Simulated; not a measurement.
Computed with DFT PBE, scalar-relativistic, plane waves, PAW. All cells share a 420 eV cutoff and Γ-centred k meshes spaced at most about 0.3 Å⁻¹ (about 0.25 or finer for metals, 2π included). No spin polarisation.

All energies are static (0 K, no zero-point motion).

**Question.** Which of these relaxed structures of HfGe3W2 is the lowest in energy?
A.

```xyz
6
Lattice="2.5502 -7.6603 0.0000 2.5502 7.6603 0.0000 0.0000 0.0000 2.7879" Properties=species:S:1:pos:R:3 pbc="T T T"
Hf    0.0000    0.0000    1.3939
Ge    2.5502    5.1272    0.0000
Ge    2.5502   -5.1272    0.0000
Ge    2.5502    0.0000    0.0000
W     2.5502   -2.5268    0.0000
W     2.5502    2.5268    0.0000
```

B.

```xyz
6
Lattice="3.6785 0.0000 0.0000 0.0000 3.6785 0.0000 0.0000 0.0000 9.9484" Properties=species:S:1:pos:R:3 pbc="T T T"
Hf    0.0000    0.0000    4.9742
Ge    1.8393    1.8393    7.4185
Ge    1.8393    1.8393    2.5299
Ge    1.8393    1.8393    0.0000
W     0.0000    0.0000    0.0000
W     1.8393    1.8393    4.9742
```

C.

```xyz
6
Lattice="2.6267 -4.5571 0.0000 2.6267 4.5571 0.0000 0.0000 0.0000 4.4229" Properties=species:S:1:pos:R:3 pbc="T T T"
Hf    2.6267    0.0000    0.0000
Ge    2.6267    2.9876    0.0000
Ge    2.6267   -2.9876    0.0000
Ge    0.0000    0.0000    2.2114
W     1.3134    2.2786    2.2114
W     1.3134   -2.2786    2.2114
```

D.

```xyz
6
Lattice="5.3421 0.0000 0.0000 -2.6710 4.6264 0.0000 0.0000 0.0000 4.2470" Properties=species:S:1:pos:R:3 pbc="T T T"
Hf    0.0000    0.0000    0.0000
Ge    2.6710    0.0000    2.1235
Ge    1.3355    2.3132    2.1235
Ge   -1.3355    2.3132    2.1235
W     0.0000    3.0843    0.0000
W     2.6710    1.5421    0.0000
```

**Answer.** C. The next of these, D, lies 39 meV/atom higher. Forms: C Cmmm; D P6/mmm; A Cmmm; B P4/mmm. Counting Ge atoms around Hf and W (those within 1.25 times the shortest such distance or 1.15 times the sum of covalent radii, 1.27 where that leaves under three; a plus sign parts nearer from farther groups; the shortest distance is added where it exceeds 1.18 times the sum of covalent radii; a slash parts the counts of unlike sites): C has Hf 6+4, W 6; D has Hf 12, W 6; A has Hf 8, W 4; B has Hf 8 from 3.6 Å, W 2/4. B holds Ge–Ge units of three or more atoms (shortest 2.53 Å) (bonds between like non-metal atoms; other contacts aren't counted). All come from invented guesses. Even the lowest of the cells shown lies +0.24 eV/atom against the elements.

These runs have no spin–orbit coupling, which can matter for Hf and W. Cells relaxed within their symmetry can be saddle points. Some types were kept out of the candidates beforehand, so the set may lack a known form.
